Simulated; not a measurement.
## Relaxing calcium (simple cubic)

Method: DFT, RPBE, plane waves (420 eV) with PAW, scalar-relativistic. The PAW files were generated under PBE, with cores re-solved for the functional.

k-point mesh 9×9×9, Fermi-Dirac smearing 0.1 eV, no spin polarisation. Cell and atoms relax.

Starting structure:

```yaml
crystal:
  lattice:
    - [3.6119528465, 0.0, 0.0]
    - [0.0, 3.6119528465, 0.0]
    - [0.0, 0.0, 3.6119528465]
  atoms:
    - { symbol: Ca, position: [0.0, 0.0, 0.0] }
hamiltonian:
  xc: rpbe
  pseudopotentials:
    kind: paw
    paw:
      Ca: "pseudopotentials/Ca.paw"
basis:
  ecutwfc: 420
  fft_grid_basis: typed
kpoints:
  mp_grid: { grid: [9, 9, 9], shift: [0, 0, 0] }
magnetization:
  spin_polarized: false
scf:
  occupations: { method: fermi_dirac, width: 0.1 }
relax:
  max_steps: 60
  f_tol: 0.01
  cell: {}
```

The pressure at the start is 0.0 GPa. By how much does the volume change?

From 47.12 to 47.12 Å³ per atom, 0.0 %. The final cell has a = 3.612 Å.

How much energy does the relaxation gain?

0.0 meV per atom.

Cost: the RPBE relaxation behind this took 0.66 s (wall time) on 2 threads of Intel Xeon 6975P-C (Granite Rapids). The host was shared with other jobs. The program was a development build.
